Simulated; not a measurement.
# Rb2TiF6 (element-swapped structure): how the settings move a single-point run

How sensitive is a single-point run of Rb2TiF6 (element-swapped structure) to its settings? A reference run comes first, then four runs with altered input.

Computed with an electronic-structure code (reference: DFT r2SCAN, plane waves, PAW, scalar-relativistic, no spin polarisation, unless a step's input says otherwise).

### Step 1. Starting point

It takes space group Fm-3m (No. 225, cubic). Conventional cell: a = 9.001 Å, b = 9.001 Å, c = 9.001 Å, α = 90.00°, β = 90.00°, γ = 90.00°. F (site symmetry 4mm) is surrounded by 1 Ti at 1.89 Å. Ti (site symmetry m-3m) is surrounded by 6 F at 1.89 Å. Rb (site symmetry -43m) is surrounded by 12 F at 3.20 Å.

As a file:

```cif
data_structure
_symmetry_space_group_name_H-M 'Fm-3m'
_symmetry_Int_Tables_number 225
_cell_length_a 9.0009
_cell_length_b 9.0009
_cell_length_c 9.0009
_cell_angle_alpha 90.000
_cell_angle_beta 90.000
_cell_angle_gamma 90.000
_cell_volume 729.21
loop_
_atom_site_label
_atom_site_type_symbol
_atom_site_symmetry_multiplicity
_atom_site_Wyckoff_symbol
_atom_site_fract_x
_atom_site_fract_y
_atom_site_fract_z
_atom_site_occupancy
F1 F 24 e 0.21000 0.00000 0.00000 1
Ti1 Ti 4 a 0.00000 0.00000 0.00000 1
Rb1 Rb 8 c 0.25000 0.75000 0.75000 1
```

### Step 2. Baseline

Input file input.yaml:

```yaml
crystal:
  lattice:
    - [0.0, 4.50043615, 4.50043615]
    - [4.50043615, 0.0, 4.50043615]
    - [4.50043615, 4.50043615, 0.0]
  atoms:
    - { symbol: F, position: [0.79, 0.21, 0.21] }
    - { symbol: F, position: [0.21, 0.79, 0.21] }
    - { symbol: F, position: [0.21, 0.79, 0.79] }
    - { symbol: F, position: [0.79, 0.21, 0.79] }
    - { symbol: F, position: [0.21, 0.21, 0.79] }
    - { symbol: F, position: [0.79, 0.79, 0.21] }
    - { symbol: Ti, position: [0.0, 0.0, 0.0] }
    - { symbol: Rb, position: [0.25, 0.25, 0.25] }
    - { symbol: Rb, position: [0.75, 0.75, 0.75] }
  symmetry: { tolerance: 0.0003 }
kpoints:
  mp_grid: { grid: [4, 4, 4], shift: [0, 0, 0] }
magnetization:
  spin_polarized: false
scf:
  occupations: { method: fermi_dirac }
hamiltonian:
  pseudopotentials: { kind: paw }
  xc: r2scan
basis:
  ecutwfc: 500
output:
  forces: true
  stress: true
  eigenvalues: true
```

On the command line:

```console
> dft run input.yaml --threads 1 --pin off --max-ram 2560MiB --backend cpu --events-out ev --progress --plain --runs-dir out
```

### Step 3. Variant: lower_state_search light, xc_grid 2, accuracy low

input.yaml: that of step 2 with these lines changed.

```diff
@@ -22,2 +22,3 @@
   occupations: { method: fermi_dirac }
+  lower_state_search: light
 hamiltonian:
@@ -27,2 +28,3 @@
   ecutwfc: 500
+  xc_grid: 2
 output:
@@ -31 +33,2 @@
   eigenvalues: true
+accuracy: low
```

### Step 4. Changing settings: hubbard.sites [{species: Ti, l: d, u_eff: 1.0}], hubbard.double_counting amf

input.yaml: that of step 2 with these lines changed.

```diff
@@ -25,2 +25,3 @@
   xc: r2scan
+  hubbard: { sites: [{ species: Ti, l: d, u_eff: 1.0 }], double_counting: amf }
 basis:
```

### Step 5. Variant: accuracy high

input.yaml: that of step 2 with these lines changed.

```diff
@@ -31 +31,2 @@
   eigenvalues: true
+accuracy: high
```

### Step 6. Changing settings: dr2_threshold 1.0e-08, xc pbe

input.yaml: that of step 2 with these lines changed.

```diff
@@ -22,5 +22,6 @@
   occupations: { method: fermi_dirac }
+  convergence: { dr2_threshold: 1.0e-08 }
 hamiltonian:
   pseudopotentials: { kind: paw }
-  xc: r2scan
+  xc: pbe
 basis:
```

Before running it: what results should come out? Wanted: for each run, ending; energy change; pressure; gap; force.

The runs gave:

| run | ending | energy change | pressure (GPa) | gap (eV) | force (eV/Å) | cycles | time |
| --- | --- | --- | --- | --- | --- | --- | --- |
| reference | converged | 0 | -2.9 | 5.49 | 0.34 | 8 | 8.7 s |
| 1: lower_state_search light, xc_grid 2, accuracy low | converged | 0.0 meV/atom | -2.9 | 5.49 | 0.34 | 8 | 7.1 s |
| 2: hubbard.sites [{species: Ti, l: d, u_eff: 1.0}], hubbard.double_counting amf | converged | -1.2 meV/atom (U changed: no physical gain or loss) | -2.9 | 5.52 | 0.34 | 11 | 13 s |
| 3: accuracy high | converged | 0.0 meV/atom | -2.9 | 5.49 | 0.34 | 10 | 14 s |
| 4: dr2_threshold 1.0e-08, xc pbe | converged | not comparable | -0.7 | 5.01 | 0.00 | 8 | 3.9 s |

Residual by cycle in the longest SCF loop of each run; runs are numbered as in the table. The quantity is the density residual dr2, in eV.

| cycle | reference | run 1 | run 2 | run 3 | run 4 |
| --- | --- | --- | --- | --- | --- |
| 1 | 0.44 | 0.44 | 18.4 | 0.44 | 0.00158 |
| 2 | 0.0782 | 0.0782 | 5.61 | 0.0782 | 3.6e-4 |
| 3 | 0.00421 | 0.00422 | 1.18 | 0.00422 | 1.7e-4 |
| 4 | 8.3e-4 | 8.3e-4 | 0.395 | 8.3e-4 | 3.0e-5 |
| 5 | 3.1e-5 | 3.1e-5 | 0.0364 | 3.1e-5 | 5.8e-6 |
| 6 | 1.7e-6 | 1.7e-6 | 0.0163 | 1.7e-6 | 1.5e-6 |
| 7 | 1.9e-7 | 1.9e-7 | 4.4e-4 | 1.9e-7 | 2.2e-8 |
| 8 | 1.1e-8 | 1.1e-8 | 1.3e-4 | 1.1e-8 | 1.1e-9 |
| 9 | - | - | 7.0e-6 | 4.6e-10 | - |
| 10 | - | - | 3.2e-8 | 3.6e-12 | - |
| 11 | - | - | 1.3e-9 | - | - |

**Reading.** Of the converged runs whose energies compare with the reference's, none moves it noticeably. A changed U is a change of model: its shifts are not errors of convergence. Of the variants the dearest is «accuracy high» (14 s), the cheapest «dr2_threshold 1.0e-08, xc pbe» (3.9 s), on a shared host.

Caveats on the reference run: the structure is made up and not relaxed.

Timing: 5 timed runs behind this (inputs of 9 atoms) took 3.9 to 14 s of wall time each (median 8.7 s), on one thread of Arm Neoverse V2. The machines were shared, and the program was a development build.
